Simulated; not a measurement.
As as a buckled honeycomb monolayer was relaxed with 5 functionals in a PAW code, cell and atoms free, the symmetry of the start kept (meshes: PBE 12×12×1, r2SCAN 12×12×1, PBEsol 12×12×1, LDA 12×12×1, HSE06 6×6×1). The structure was generated, not taken from experiment, and needn't be the ground state; spin polarisation is off.

The LDA result:
```
As
1.0
     3.51320    0.00000    0.00000
    -1.75660    3.04252    0.00000
     0.00000    0.00000   26.41564
As
2
Direct
  0.33333 0.66667 0.32038
  0.66667 0.33333 0.37268
```
Periodic in the plane only; c spans the vacuum.

The sheet's in-plane cell has a = 3.513 Å, b = 3.513 Å (γ = 120.0°), and its outermost atoms lie 1.38 Å apart along the normal. As has 3 As at 2.45 Å.

Question: What lattice does PBE give?

Answer: a = 3.604 Å; the area differs by +5.3 % from LDA's. Around As lie 3 As at 2.50 Å.

Question: What lattice does PBEsol give?

Answer: a = 3.544 Å; the area differs by +1.7 % from LDA's. As has 3 As at 2.47 Å.

Question: Held at the r2SCAN cell, what mean stress do LDA and PBE find, and does its sign point to their own minimum?

Answer: Yes. LDA -1.19 N/m, and its relaxed area is -3.4 % from r2SCAN's; PBE +0.82 N/m, and its relaxed area is +1.7 % from r2SCAN's. Compression counts positive, so a positive stress asks for a larger cell.

Cost: 7 timed runs behind this (inputs of 2 atoms) took 2.6 s to 1.7 min of wall time each (median 12 s), on 2 threads of AMD EPYC 7R13 (Zen 3), plus one NVIDIA H100 GPU for 5 of the runs. Of these: LDA single point, 2.6 s on 2 threads; HSE06 relaxation, 1.7 min on one NVIDIA H100 GPU, with 2 threads. Each time covers all that its run computed. The hosts were shared with other jobs. The program was a development build.
